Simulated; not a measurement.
**One structure, 3 elements: Al3As, Ga3As, In3As**

Plane-wave DFT with scalar-relativistic PAW potentials, cutoff 500 eV, Γ-centred meshes chosen by cell and gap, Gaussian smearing with energies taken to zero width. Every cell was relaxed (cell and atoms) in a run of its own, within the symmetry of its start. Functional: r2SCAN.

All members share space group Fm-3m and the same sites; only the element on one set of sites changes (Al, Ga, In). Members needn't be the stable form of their composition. Energies over the elements, where given, are against the elements' standard states in the same functional (H₂, N₂, O₂ and halogens uncorrected, Hg as a solid). The first member:

Space group Fm-3m (No. 225). a = 6.497 Å, b = 6.497 Å, c = 6.497 Å, α = 90.00°, β = 90.00°, γ = 90.00°
```csv
atom,site,symmetry,x,y,z
Al,4b,m-3m,0.5000,0.0000,0.0000
Al,8c,-43m,0.2500,0.7500,0.7500
As,4a,m-3m,0.0000,0.0000,0.0000
```

| compound | V (Å³/atom) | a (Å) | energy over elements (eV/atom) |
| --- | --- | --- | --- |
| Al3As | 17.14 | 6.497 | 0.271 |
| In3As | 25.09 | 7.377 | 0.139 |

Predict the member with Ga.

V (Å³/atom) 18.62, a (Å) 6.679, energy over elements (eV/atom) 0.255. Interpolating linearly in period between Al and In would give 21.11 Å³/atom (13.4 % too large), with 0.205 eV/atom over the elements. Over the whole series the volume grows at each step down the group; all are metallic on the mesh; none is bound against its elements in this structure, and In comes closest.

Time and hardware: 7 timed runs behind this took 4.1 s to 1.8 min of wall time each (median 46 s), on one thread of various Arm Neoverse and Intel Xeon processors (where recorded). Launch command of the longest: `dft run input.yaml --threads 1 --pin off --max-ram 3072MiB --backend cpu --events-out ev --progress --plain --runs-dir out`. Some hosts were shared, and the program was a development build.
